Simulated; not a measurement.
TiSn₃O₈ (tetragonal HfO2 sites, Pmm2) by several functionals

All numbers come from a plane-wave code. No magnetic order and no zero-point or thermal motion; the cell was built from a prototype and may be hypothetical.

TiSn₃O₈ on the sites of tetragonal HfO2 (relaxed group Pmm2) (no longer in that coordination), relaxed with r2SCAN. Space group Pmm2 (No. 25), orthorhombic; a = 3.371 Å, b = 7.289 Å, c = 5.400 Å in the conventional setting, 11.06 Å³ an atom. Around Sn lie 6 O at 1.99–2.38 Å; around Sn lie 6 O at 1.99–2.35 Å; around O lie 4 Sn at 2.05–2.35 Å; around O lie 1 Ti at 1.97 Å and 3 Sn at 2.06–2.38 Å; around O lie 2 Sn at 1.99 Å; around Ti lie 6 O at 1.87–2.38 Å; around O lie 2 Sn at 2.00 Å and 2 Ti at 2.38 Å (further sites aren't listed).

```
Sn O Ti
1.0
     3.37108    0.00000    0.00000
     0.00000    7.28895    0.00000
     0.00000    0.00000    5.39984
Sn O Ti
3 8 1
Direct
  0.50000 0.25177 0.48241
  0.00000 0.00000 0.01092
  0.50000 0.74823 0.48241
  0.50000 0.00000 0.31361
  0.00000 0.25596 0.17144
  0.00000 0.26260 0.67799
  0.50000 0.00000 0.81356
  0.50000 0.50000 0.32399
  0.00000 0.74404 0.17144
  0.00000 0.73740 0.67799
  0.50000 0.50000 0.86167
  0.00000 0.50000 0.01257
```

Relaxed lattice by functional, symmetry kept:
```tsv
functional	k mesh	a (Å)	b (Å)	c (Å)	volume (Å³/atom)
PBE	8×4×6	3.336	7.537	5.588	11.71
r2SCAN	8×4×4	3.371	7.289	5.400	11.06
PBEsol	8×4×4	3.392	7.254	5.356	10.98
```

Band edges at fixed r2SCAN geometry:
```json
{"level": "PBE", "k mesh": "8×4×6", "gap (eV)": "1.94", "kind": "indirect", "edges": "Z → Γ", "least direct gap (eV)": "2.02"}
{"level": "PBE+SOC", "k mesh": "8×4×6", "gap (eV)": "1.95", "kind": "indirect", "edges": "Z → Γ", "least direct gap (eV)": "2.02"}
{"level": "r2SCAN", "k mesh": "8×4×6", "gap (eV)": "2.52", "kind": "indirect", "edges": "Z → Γ", "least direct gap (eV)": "2.59"}
{"level": "HSE06", "k mesh": "4×2×4", "gap (eV)": "3.50", "kind": "indirect", "edges": "Z → Γ", "least direct gap (eV)": "3.57"}
{"level": "PBE0", "k mesh": "4×2×4", "gap (eV)": "4.22", "kind": "indirect", "edges": "Z → Γ", "least direct gap (eV)": "4.29"}
```
PBE: smearing of 0.02 eV; the others have fixed occupations.
Wave cutoffs: 420 eV, 500 eV (r2SCAN).

The HSE06 gap is indirect, 3.50 eV (Z to Γ), below the direct gap of 3.57 eV at Γ. Spin-orbit coupling changes the PBE gap by +0.005 eV, to 1.95 eV.

r2SCAN covers 37 % of the step from PBE to HSE06. For gaps to 0.1 eV, spin-orbit coupling (up to 0.01 eV here) can be left out. All these functionals give a gap of the same kind, indirect.

r2SCAN (ground state on 6×4×4): The electronic dielectric tensor ε∞ is 5.65, 5.05 and 4.73 along x, y and z. Born charges, averaged over directions: Sn +4.40 to +4.52, O -2.89 to -2.14, Ti +5.48 e. The program notes that the ground state's band table doesn't vouch for all the bands that the response reads.

Only the levels marked +SOC include spin-orbit coupling.

The meshes of the hybrids are coarse, so their gaps aren't converged to the digits shown.

Run times: 9 timed runs behind this (inputs of 12 atoms) needed 7.7 s to 1.9 min of wall time each (median 38 s), on one NVIDIA H100 GPU, with 2 threads of AMD EPYC 7R13 (Zen 3). Among them: r2SCAN single point, 7.7 s; PBE band structure, 10 s; r2SCAN relaxation, 27 s; HSE06 single point, 51 s; PBE0 single point, 74 s; PBE relaxation, 1.9 min. The times give a sense of scale, and aren't a controlled comparison. The hosts were shared, and the program was a development build.
